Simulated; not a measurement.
# The perfect (7,0) GaN nanotube, part 2 of 3

Wanted: the relaxed geometry and the bands of the (7,0) GaN nanotube.

DFT PBE, plane waves, PAW; relaxation of a wire's period (the session's first sound run).

So far. Step 2 (Relaxing the period): The cell's length comes to 5.516 Å with spin left out.

## 3. The perfect wire

This step: DFT PBE, plane waves, PAW; bands of a perfect wire.

At the relaxed period the bands are computed along the axis; those that cross an energy going forward count the channels that a perfect wire would open there.

Input file input.yaml:

```yaml
crystal:
  lattice:
    - [13.94, 0.0, 0.0]
    - [0.0, 13.761, 0.0]
    - [0.0, 0.0, 5.5155243771]
  atoms:
    - { symbol: Ga, position: [0.26851839, 0.612798719, 0.998737176] }
    - { symbol: Ga, position: [0.26851839, 0.387179609, 0.998737176] }
    - { symbol: Ga, position: [0.442859773, 0.753297833, 0.998717252] }
    - { symbol: Ga, position: [0.442859773, 0.246680495, 0.998717252] }
    - { symbol: Ga, position: [0.660108798, 0.703189951, 0.998721005] }
    - { symbol: Ga, position: [0.660108798, 0.296788377, 0.998721005] }
    - { symbol: Ga, position: [0.756968017, 0.499989164, 0.998740074] }
    - { symbol: "N", position: [0.258470602, 0.61771664, 0.334616632] }
    - { symbol: "N", position: [0.258470602, 0.382261688, 0.334616632] }
    - { symbol: "N", position: [0.440395652, 0.764286388, 0.33458767] }
    - { symbol: "N", position: [0.440395652, 0.235691941, 0.33458767] }
    - { symbol: "N", position: [0.667047721, 0.712025404, 0.334601905] }
    - { symbol: "N", position: [0.667047721, 0.287952924, 0.334601905] }
    - { symbol: "N", position: [0.768143763, 0.499989164, 0.334629977] }
    - { symbol: Ga, position: [0.243011121, 0.499989164, 0.498740074] }
    - { symbol: Ga, position: [0.339870341, 0.703189951, 0.498721005] }
    - { symbol: Ga, position: [0.339870341, 0.296788377, 0.498721005] }
    - { symbol: Ga, position: [0.557119366, 0.753297833, 0.498717252] }
    - { symbol: Ga, position: [0.557119366, 0.246680495, 0.498717252] }
    - { symbol: Ga, position: [0.731460749, 0.612798719, 0.498737176] }
    - { symbol: Ga, position: [0.731460749, 0.387179609, 0.498737176] }
    - { symbol: "N", position: [0.231835375, 0.499989164, 0.834629977] }
    - { symbol: "N", position: [0.332931418, 0.712025404, 0.834601905] }
    - { symbol: "N", position: [0.332931418, 0.287952924, 0.834601905] }
    - { symbol: "N", position: [0.559583486, 0.764286388, 0.83458767] }
    - { symbol: "N", position: [0.559583486, 0.235691941, 0.83458767] }
    - { symbol: "N", position: [0.741508537, 0.61771664, 0.834616632] }
    - { symbol: "N", position: [0.741508537, 0.382261688, 0.834616632] }
kpoints:
  mp_grid: { grid: [1, 1, 15] }
  band_path: { path: ["Γ", Z], npoints: 90 }
scf:
  occupations: { method: fermi_dirac, width: 0.05 }
hamiltonian:
  xc: pbe
output:
  dos: { e_range: [-5, 4] }
  write_potential: true
  write_density: true
  volumetric_format: npy
```

Command:

```bash
dft run input.yaml --threads 4 --pin off --max-ram 16384MiB --backend cpu --events-out ev --progress --plain --runs-dir out
```

Numbers of over 12 decimals in the logs are rounded to 6 here.

The log of the run:

```text
[...]
Crystal: 28 atoms, lattice volume = 1058.034 Å³
Basis set: ecut = 420 eV, 20669 PW (Γ)
Bands: 154, of which v1, the nominal top of the filled ones, is band 126 counted from 1 (125 counted from 0)
Symmetry: 4 space group operations
[...]
k-points: 8 of 15 (time reversal used)
[...]
SCF iter   1: F=—  HF=-58338.624718 eV  |F-HF|=—  |Δ(HF+E_count)|=         —  Δρ=1.68e-3  dr2=2.88e-2  ethr=1.77e-3  ⟨swp⟩=5.9  Hψ=4946  notcnv=0  defer=62
[...]
SCF iter   9: F=-58338.659838 eV  HF=-58338.659838 eV  |F-HF|=1.22e-9  |Δ(HF+E_count)|=   4.45e-9  Δρ=9.46e-7  dr2=1.20e-8  ethr=3.97e-11  ⟨swp⟩=11.5  Hψ=4224  notcnv=0
SCF 1 converged in 9 iterations: F = -58338.659838 eV  dr2 = 1.20e-8
[...]
NSCF: frozen V_eff on 91 k-points
WARN: The output density's exchange-correlation potential varies sharply where the density is thin. Do not read a vacuum level from v_tot or v_xc, or from such a field of the output density. On a cell that repeats whose density bears no net charge and no dipole along the vacuum's axis use v_es (v_loc + v_h of the components); under efield.dipole_correction with no amplitude use v_es + v_field, which holds any externa [...]
SCF converged after 9 iterations
Free energy (F): -58338.659838 eV
[...]
Internal energy: -58338.659838 eV  (E = F + TS)
E sigma→0 (E₀):  -58338.659838 eV
Fermi energy:    -0.012167 eV
[...]
--- Band table (eV; the first three rows and the last of 8) ---
  k-point 0: bands = [... 122 lower, -1.0444, -1.0432, -1.0411, -1.0373, 0.8888, 1.9420, 1.9514, 2.5253, ... 24 higher]
  k-point 1: bands = [... 122 lower, -1.0636, -1.0614, -1.0489, -1.0419, 0.9789, 1.9839, 1.9934, 2.5371, ... 24 higher]
  k-point 2: bands = [... 122 lower, -1.1234, -1.1207, -1.0625, -1.0559, 1.2040, 2.1067, 2.1165, 2.5727, ... 24 higher]
  k-point 7: bands = [... 122 lower, -1.3294, -1.3266, -1.2687, -1.2655, 2.6823, 2.8798, 3.1739, 3.1875, ... 24 higher]
```

The job ended after 14 min (4 threads of Arm Neoverse N1, shared host; peak memory 8.6 GiB).

Numbers from this step:

- band gap: 1.926 eV

Electronic bands along the path, in eV, zero at the Fermi level; v1 is the highest filled band, c1 the lowest empty one:

```csv
point,v4,v3,v2,v1,c1,c2,c3,c4
Γ,-1.03,-1.03,-1.03,-1.03,0.90,1.95,1.96,2.54
halfway,-1.30,-1.29,-1.10,-1.09,1.73,2.50,2.51,2.70
Z,-1.29,-1.29,-1.28,-1.28,2.81,2.81,3.18,3.18
```

The gap is 1.93 eV, with spin left out.

On this path the gap is direct, 1.93 eV, with the valence top at Γ and the conduction bottom at Γ.

## 4. At a strained period, period over the relaxed period 0.96, k-mesh 1×1×12

This step: DFT PBE, plane waves, PAW; relaxation at a fixed period.

The period is set to 0.96 times the relaxed one and the atoms relax within it: strain changes bond lengths and angles, which shifts the bands against each other. Against the first PBE run of this kind, the mesh along the wire has 12 points against 15.

The cell differs from the one that the last finished run ended in (c 5.516 → 5.295 Å).

Changes to input.yaml since step 3:

```diff
@@ -4,3 +4,3 @@
     - [0.0, 13.761, 0.0]
-    - [0.0, 0.0, 5.5155243771]
+    - [0.0, 0.0, 5.294903402]
   atoms:
@@ -35,3 +35,3 @@
 kpoints:
-  mp_grid: { grid: [1, 1, 15] }
+  mp_grid: { grid: [1, 1, 12] }
   band_path: { path: ["Γ", Z], npoints: 90 }
@@ -41,6 +41,6 @@
   xc: pbe
+relax:
+  max_steps: 40
+  f_tol: 0.02
 output:
-  dos: { e_range: [-5, 4] }
-  write_potential: true
-  write_density: true
-  volumetric_format: npy
+  stress: true
```

The log of the run:

```text
Warning: output.stress: scf.convergence.dr2_threshold = 1e-7 eV (the SCF's general default) is looser than the 2.8e-9 eV advised for a printed stress (1e-10 eV for each atom of the cell: 28). What an SCF threshold leaves in a stress goes as its square root, and in the free energy as the threshold itself, and one threshold admits the most on a small cell: [figures from the program's tests cut] Every solve of this run  [...]
[...]
Crystal: 28 atoms, lattice volume = 1015.713 Å³
Basis set: ecut = 420 eV, 19783 PW (Γ), exchange–correlation on 192×192×72 points (8 copies of the dense FFT grid, shifted against one another)
Bands: 154, of which v1, the nominal top of the filled ones, is band 126 counted from 1 (125 counted from 0)
Symmetry: 4 space group operations
[...]
k-points: 7 of 12 (time reversal used)
[...]
SCF iter   1: F=—  HF=-58337.563977 eV  |F-HF|=—  |Δ(HF+E_count)|=         —  Δρ=1.47e-3  dr2=1.88e-2  ethr=1.77e-3  ⟨swp⟩=6.4  Hψ=4443  notcnv=0  defer=31
[...]
SCF iter   6: F=-58337.603626 eV  HF=-58337.603626 eV  |F-HF|=5.81e-7  |Δ(HF+E_count)|=   3.91e-6  Δρ=1.12e-5  dr2=1.25e-6  ethr=2.09e-9  ⟨swp⟩=2.0  Hψ=3658  notcnv=0
SCF 1 converged in 6 iterations: F = -58337.603626 eV  dr2 = 1.25e-6
[...]
relax step   1: F+E_penalty+E_count = -58337.60362556 eV  Δ(F+E_penalty+E_count) = +0.000e0 eV  max|allowed force component| = 9.340e-1 eV/Å  Δτ_max = 0.0000 Å  (6 SCF iters, dr2 threshold 1.00e-5 eV, accepted)
[...]
SCF iter   6: F=-58337.908359 eV  HF=-58337.908366 eV  |F-HF|=7.77e-6  |Δ(HF+E_count)|=   2.34e-5  Δρ=2.96e-5  dr2=5.39e-6  ethr=1.21e-8  ⟨swp⟩=4.0  Hψ=3513  notcnv=0
SCF 2 converged in 6 iterations: F = -58337.908359 eV  dr2 = 5.39e-6
[...]
relax step   2: F+E_penalty+E_count = -58337.90835856 eV  Δ(F+E_penalty+E_count) = -3.047e-1 eV  max|allowed force component| = 5.854e-1 eV/Å  Δτ_max = 0.0488 Å  (6 SCF iters, dr2 threshold 5.45e-5 eV, accepted)
SCF iter   1: F=—  HF=-58338.117799 eV  |F-HF|=—  |Δ(HF+E_count)|=         —  Δρ=3.69e-3  dr2=1.78e-1  ethr=3.96e-4  ⟨swp⟩=3.7  Hψ=2452  notcnv=0  defer=150
[...]
SCF iter   5: F=-58338.067881 eV  HF=-58338.067879 eV  |F-HF|=2.05e-6  |Δ(HF+E_count)|=   4.63e-5  Δρ=4.63e-5  dr2=1.70e-5  ethr=8.50e-9  ⟨swp⟩=3.0  Hψ=4377  notcnv=0
SCF 3 converged in 5 iterations: F = -58338.067881 eV  dr2 = 1.70e-5
relax step   3: F+E_penalty+E_count = -58338.06788137 eV  Δ(F+E_penalty+E_count) = -1.595e-1 eV  max|allowed force component| = 5.198e-2 eV/Å  Δτ_max = 0.0401 Å  (5 SCF iters, dr2 threshold 2.14e-5 eV, accepted)
SCF iter   1: F=—  HF=-58338.076770 eV  |F-HF|=—  |Δ(HF+E_count)|=         —  Δρ=9.23e-4  dr2=1.74e-2  ethr=4.51e-5  ⟨swp⟩=2.4  Hψ=2109  notcnv=0  defer=145
[...]
SCF iter   7: F=-58338.071816 eV  HF=-58338.071816 eV  |F-HF|=2.56e-8  |Δ(HF+E_count)|=   1.06e-7  Δρ=2.03e-6  dr2=5.23e-8  ethr=3.97e-11  ⟨swp⟩=3.0  Hψ=4278  notcnv=0
SCF 4 converged in 7 iterations: F = -58338.071816 eV  dr2 = 5.23e-8
[...]
relax step   4: F+E_penalty+E_count = -58338.07181619 eV  Δ(F+E_penalty+E_count) = -3.935e-3 eV  max|allowed force component| = 1.275e-2 eV/Å  Δτ_max = 0.0124 Å  (7 SCF iters, accepted)
[...]
the band table was solved once a step of the walk had ended and its energy, with any forces and stress, was formed, with the checks that follow a solve (5221 applications of the Hamiltonian). They found nothing against the state; the energy, forces and stress were not computed again (output.eigenvalues in the input reference)
[...]
SCF converged after 7 iterations
Free energy (F): -58338.071816 eV
[...]
Internal energy: -58338.071816 eV  (E = F + TS)
E sigma→0 (E₀):  -58338.071816 eV
Fermi energy:    0.191261 eV
[...]
--- Forces (eV/Å), atoms counted from 1 ---
  atom   1  Ga    -0.00829162     0.00372188    -0.01263725
  atom   2  Ga    -0.00829162    -0.00372188    -0.01263725
  atom   3  Ga    -0.00212222     0.00894149    -0.01266327
  atom   4  Ga    -0.00212222    -0.00894149    -0.01266327
  atom   5  Ga     0.00585469     0.00709610    -0.01269811
  atom   6  Ga     0.00585469    -0.00709610    -0.01269811
  atom   7  Ga     0.00906919     0.00000000    -0.01232033
  atom   8  N      0.01126166    -0.00549736     0.01247029
  atom   9  N      0.01126166     0.00549736     0.01247029
  atom  10  N      0.00287342    -0.01254151     0.01275429
  atom  11  N      0.00287342     0.01254151     0.01275429
  atom  12  N     -0.00791013    -0.00997236     0.01271438
  atom  13  N     -0.00791013     0.00997236     0.01271438
  atom  14  N     -0.01243900     0.00000000     0.01244717
  atom  15  Ga    -0.00906919     0.00000000    -0.01232033
  atom  16  Ga    -0.00585469     0.00709610    -0.01269811
  atom  17  Ga    -0.00585469    -0.00709610    -0.01269811
  atom  18  Ga     0.00212222     0.00894149    -0.01266327
  atom  19  Ga     0.00212222    -0.00894149    -0.01266327
  atom  20  Ga     0.00829162     0.00372188    -0.01263725
  atom  21  Ga     0.00829162    -0.00372188    -0.01263725
  atom  22  N      0.01243900     0.00000000     0.01244717
  atom  23  N      0.00791013    -0.00997236     0.01271438
  atom  24  N      0.00791013     0.00997236     0.01271438
  atom  25  N     -0.00287342    -0.01254151     0.01275429
  atom  26  N     -0.00287342     0.01254151     0.01275429
  atom  27  N     -0.01126166    -0.00549736     0.01247029
  atom  28  N     -0.01126166     0.00549736     0.01247029
  max |Σ_I F_I| component: 1.50e-5 eV/Å
--- Stress (GPa, compression-positive) ---
       -0.023464       0.000000       0.000000
        0.000000      -0.016412       0.000000
        0.000000       0.000000       4.382746
  P = ⅓ Tr σ = 1.4476 GPa (14.476 kbar)
--- Band table (eV; the first three rows and the last of 7) ---
  k-point 0: bands = [... 122 lower, -0.9478, -0.9039, -0.9016, -0.7909, 1.1467, 2.2207, 2.2320, 2.7209, ... 24 higher]
  k-point 1: bands = [... 122 lower, -0.9616, -0.9542, -0.9362, -0.9337, 1.2824, 2.2835, 2.2951, 2.7251, ... 24 higher]
  k-point 2: bands = [... 122 lower, -1.0300, -1.0268, -0.9819, -0.9740, 1.5920, 2.4666, 2.4785, 2.7481, ... 24 higher]
  k-point 6: bands = [... 122 lower, -1.2093, -1.2093, -1.2059, -1.2059, 2.9733, 2.9733, 3.3130, 3.3130, ... 24 higher]
--- Relaxed structure (4 steps of the walk, 4 accepted, 0 SCFs on fresh bases) ---
  F+E_penalty+E_count = -58338.07181619 eV   max|allowed force component| = 1.275e-2 eV/Å
  atoms:
    - { symbol: Ga, position: [0.264407, 0.614732, 0.993874] }
    - { symbol: Ga, position: [0.264407, 0.385247, 0.993874] }
    - { symbol: Ga, position: [0.441870, 0.757540, 0.993837] }
    - { symbol: Ga, position: [0.441870, 0.242438, 0.993837] }
    - { symbol: Ga, position: [0.662913, 0.706630, 0.993848] }
    - { symbol: Ga, position: [0.662913, 0.293348, 0.993848] }
    - { symbol: Ga, position: [0.761560, 0.499989, 0.993891] }
    - { symbol: N, position: [0.252809, 0.620423, 0.339493] }
    - { symbol: N, position: [0.252809, 0.379556, 0.339493] }
    - { symbol: N, position: [0.439032, 0.770213, 0.339444] }
    - { symbol: N, position: [0.439032, 0.229765, 0.339444] }
    - { symbol: N, position: [0.670909, 0.716827, 0.339466] }
    - { symbol: N, position: [0.670909, 0.283151, 0.339466] }
    - { symbol: N, position: [0.774498, 0.499989, 0.339519] }
    - { symbol: Ga, position: [0.238419, 0.499989, 0.493891] }
    - { symbol: Ga, position: [0.337066, 0.706630, 0.493848] }
    - { symbol: Ga, position: [0.337066, 0.293348, 0.493848] }
    - { symbol: Ga, position: [0.558110, 0.757540, 0.493837] }
    - { symbol: Ga, position: [0.558110, 0.242438, 0.493837] }
    - { symbol: Ga, position: [0.735572, 0.614732, 0.493874] }
    - { symbol: Ga, position: [0.735572, 0.385247, 0.493874] }
    - { symbol: N, position: [0.225481, 0.499989, 0.839519] }
    - { symbol: N, position: [0.329070, 0.716827, 0.839466] }
    - { symbol: N, position: [0.329070, 0.283151, 0.839466] }
    - { symbol: N, position: [0.560947, 0.770213, 0.839444] }
    - { symbol: N, position: [0.560947, 0.229765, 0.839444] }
    - { symbol: N, position: [0.747170, 0.620423, 0.839493] }
    - { symbol: N, position: [0.747170, 0.379556, 0.839493] }
```

It took 15 min on 4 threads; peak memory 8.4 GiB; 59 min of CPU time.

The steps of the relaxation:

```csv
step,energy less that of the first step (eV),largest force component (eV/Å)
1,0.0000,0.9340
2,-0.3047,0.5854
3,-0.4643,0.0520
4,-0.4682,0.0128
```

Forces are held to the 4 operations that the run works with; a distortion that breaks them can't arise in this run.

The atoms that moved most (Å):

```csv
atom,dx,dy,dz,length
N14,0.089,0.000,0.026,0.092
N22,-0.089,0.000,0.026,0.092
N8,-0.079,0.037,0.026,0.091
N9,-0.079,-0.037,0.026,0.091
N27,0.079,0.037,0.026,0.091
N28,0.079,-0.037,0.026,0.091
N23,-0.054,0.066,0.026,0.089
N24,-0.054,-0.066,0.026,0.089
```

Final coordinates:

```cif
data_structure
_symmetry_space_group_name_H-M 'P 1'
_symmetry_Int_Tables_number 1
_cell_length_a 13.9400
_cell_length_b 13.7610
_cell_length_c 5.2949
_cell_angle_alpha 90.000
_cell_angle_beta 90.000
_cell_angle_gamma 90.000
_cell_volume 1015.71
loop_
_atom_site_label
_atom_site_type_symbol
_atom_site_fract_x
_atom_site_fract_y
_atom_site_fract_z
_atom_site_occupancy
Ga1 Ga 0.26441 0.61473 0.99387 1
Ga2 Ga 0.26441 0.38525 0.99387 1
Ga3 Ga 0.44187 0.75754 0.99384 1
Ga4 Ga 0.44187 0.24244 0.99384 1
Ga5 Ga 0.66291 0.70663 0.99385 1
Ga6 Ga 0.66291 0.29335 0.99385 1
Ga7 Ga 0.76156 0.49999 0.99389 1
N8 N 0.25281 0.62042 0.33949 1
N9 N 0.25281 0.37956 0.33949 1
N10 N 0.43903 0.77021 0.33944 1
N11 N 0.43903 0.22976 0.33944 1
N12 N 0.67091 0.71683 0.33947 1
N13 N 0.67091 0.28315 0.33947 1
N14 N 0.77450 0.49999 0.33952 1
Ga15 Ga 0.23842 0.49999 0.49389 1
Ga16 Ga 0.33707 0.70663 0.49385 1
Ga17 Ga 0.33707 0.29335 0.49385 1
Ga18 Ga 0.55811 0.75754 0.49384 1
Ga19 Ga 0.55811 0.24244 0.49384 1
Ga20 Ga 0.73557 0.61473 0.49387 1
Ga21 Ga 0.73557 0.38525 0.49387 1
N22 N 0.22548 0.49999 0.83952 1
N23 N 0.32907 0.71683 0.83947 1
N24 N 0.32907 0.28315 0.83947 1
N25 N 0.56095 0.77021 0.83944 1
N26 N 0.56095 0.22976 0.83944 1
N27 N 0.74717 0.62042 0.83949 1
N28 N 0.74717 0.37956 0.83949 1
```

Numbers from this step:

```
band gap : 1.938 eV
```

Electronic bands along the path, in eV, zero at the Fermi level; v1 is the highest filled band, c1 the lowest empty one:

```csv
point,v4,v3,v2,v1,c1,c2,c3,c4
Γ,-1.14,-1.10,-1.09,-0.98,0.96,2.03,2.04,2.53
halfway,-1.37,-1.36,-1.21,-1.20,1.76,2.56,2.57,2.62
Z,-1.40,-1.40,-1.40,-1.40,2.78,2.78,3.12,3.12
```

The gap is 1.94 eV, against 1.93 eV under PBE at the relaxed period.

## 5. Strain along the wire, period over the relaxed period 0.98, k-mesh 1×1×12

The period is set to 0.98 times the relaxed one and the atoms relax within it: strain changes bond lengths and angles, which shifts the bands against each other. Against the first PBE run of this kind, the mesh along the wire has 12 points against 15.

The cell differs from the one that the last finished run ended in (c 5.295 → 5.405 Å).

Changes to input.yaml since step 4:

```diff
@@ -4,3 +4,3 @@
     - [0.0, 13.761, 0.0]
-    - [0.0, 0.0, 5.294903402]
+    - [0.0, 0.0, 5.4052138895]
   atoms:
```

The log of the run:

```text
[...]
Crystal: 28 atoms, lattice volume = 1036.873 Å³
Basis set: ecut = 420 eV, 20193 PW (Γ), exchange–correlation on 192×192×80 points (8 copies of the dense FFT grid, shifted against one another)
Bands: 154, of which v1, the nominal top of the filled ones, is band 126 counted from 1 (125 counted from 0)
Symmetry: 4 space group operations
[...]
- { symbol: Ga, position: [0.733535, 0.386230, 0.496483] }
    - { symbol: N, position: [0.228600, 0.499989, 0.836906] }
    - { symbol: N, position: [0.331002, 0.714385, 0.836859] }
    - { symbol: N, position: [0.331002, 0.285593, 0.836859] }
    - { symbol: N, position: [0.560259, 0.767172, 0.836836] }
    - { symbol: N, position: [0.560259, 0.232807, 0.836836] }
    - { symbol: N, position: [0.744372, 0.619064, 0.836884] }
    - { symbol: N, position: [0.744372, 0.380914, 0.836884] }
[key lines of the parts left out:]
SCF converged after 7 iterations
Free energy (F): -58338.510237 eV
Fermi energy:    0.081300 eV
P = ⅓ Tr σ = 0.7275 GPa (7.275 kbar)
```

It took 15 min on 4 threads; peak memory 8.6 GiB; 60 min of CPU time.

Step by step:

```csv
step,energy less that of the first step (eV),largest force component (eV/Å)
1,0.0000,0.3964
2,-0.0673,0.2537
3,-0.1002,0.0250
4,-0.1009,0.0150
```

The run keeps the 4 symmetry operations that it works with, so distortions that break them were not tested.

The atoms that moved most (Å):

```csv
atom,dx,dy,dz,length
N14,0.045,0.000,0.012,0.047
N22,-0.045,0.000,0.012,0.047
N8,-0.040,0.019,0.012,0.046
N9,-0.040,-0.019,0.012,0.046
N27,0.040,0.019,0.012,0.046
N28,0.040,-0.019,0.012,0.046
N23,-0.027,0.032,0.012,0.044
N24,-0.027,-0.032,0.012,0.044
```

The relaxed structure:

```xyz
28
Lattice="13.9400 0.0000 0.0000 0.0000 13.7610 0.0000 0.0000 0.0000 5.4052" Properties=species:S:1:pos:R:3
Ga    3.7142    8.4458    5.3862
Ga    3.7142    5.3149    5.3862
Ga    6.1666   10.3942    5.3860
Ga    6.1666    3.3665    5.3860
Ga    9.2214    9.6996    5.3861
Ga    9.2214    4.0611    5.3861
Ga   10.5846    6.8804    5.3863
N     3.5632    8.5189    1.8209
N     3.5632    5.2418    1.8209
N     6.1297   10.5570    1.8207
N     6.1297    3.2037    1.8207
N     9.3255    9.8307    1.8208
N     9.3255    3.9301    1.8208
N    10.7530    6.8804    1.8210
Ga    3.3552    6.8804    2.6837
Ga    4.7183    9.6996    2.6835
Ga    4.7183    4.0611    2.6835
Ga    7.7731   10.3942    2.6834
Ga    7.7731    3.3665    2.6834
Ga   10.2255    8.4458    2.6836
Ga   10.2255    5.3149    2.6836
N     3.1867    6.8804    4.5237
N     4.6142    9.8307    4.5234
N     4.6142    3.9301    4.5234
N     7.8100   10.5570    4.5233
N     7.8100    3.2037    4.5233
N    10.3765    8.5189    4.5235
N    10.3765    5.2418    4.5235
```

The gap is 2.00 eV, against 1.93 eV under PBE at the relaxed period.

(Continued in part 3 of 3.)

[Logs are printed without paths, hosts, clocks, repeated set-up lines and the standing remarks that a program may print on its own settings, such as how far it seeks lower states.]

[Hosts, paths, dates, database ids (printed as entryN), source tags and the programs' standing remarks are cut or masked in the printed files.]
